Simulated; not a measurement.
**From the elastic tensor of CaMgCdAs2 to moduli and sound speeds**

All numbers below come from an electronic-structure code, DFT PBE, scalar-relativistic, plane waves, PAW. Settings: 420 eV plane-wave cutoff, Γ-centred 6×6×4 mesh, fixed occupations. No spin polarisation.

The structure is trigonal, space group P3m1 (No. 156). The conventional cell has a = 4.409 Å, b = 4.409 Å, c = 7.178 Å, α = 90.00°, β = 90.00°, γ = 120.00°. Around Ca (site symmetry 3m) lie 6 As at 3.07 to 3.09 Å. Mg (site symmetry 3m) has 4 As at 2.70 to 2.82 Å as nearest neighbours. Cd (site symmetry 3m) has 4 As at 2.71 to 2.79 Å as nearest neighbours. As (site symmetry 3m) is surrounded by 3 Mg at 2.70 Å and 1 Cd at 2.79 Å and 3 Ca at 3.09 Å. As (site symmetry 3m) has 3 Cd at 2.71 Å and 1 Mg at 2.82 Å and 3 Ca at 3.07 Å as nearest neighbours.

The cell was built by swapping an element in a database structure (itself possibly hypothetical) and relaxing; it need not be the stable form of this composition.

Relaxed-ion constants (GPa, on the Cartesian axes of the calculation):
```
99.7 33.0 25.9 -0.4  0.0  0.0
33.0 99.7 25.9  0.4  0.0  0.0
25.8 25.8 82.4  0.0  0.0  0.0
-0.4  0.4  0.0 32.8  0.0  0.0
 0.0  0.0  0.0  0.0 32.8 -0.4
 0.0  0.0  0.0  0.0 -0.4 33.3
```

Density 4.489 g/cm³; 5 atoms in 120.84 Å³.

The values that follow are for a polycrystal of randomly turned grains, by Hill's mean where one number stands.

| Quantity | Value |
| --- | --- |
| Bulk modulus, Voigt / Reuss / Hill | 50.1 / 49.4 / 49.8 GPa |
| Shear modulus, Voigt / Reuss / Hill | 32.9 / 32.8 / 32.9 GPa |
| Young's modulus | 81 GPa |
| Poisson ratio | 0.230 |
| Pugh ratio B/G | 1.52 |
| Universal anisotropy index | 0.03 |
| Longitudinal and transverse sound speeds | 4566 and 2705 m/s |
| Debye temperature from the mean sound speed | 309 K |

Cost: 1 run of about 15 core-minutes, on Arm Neoverse V2 (shared hosts).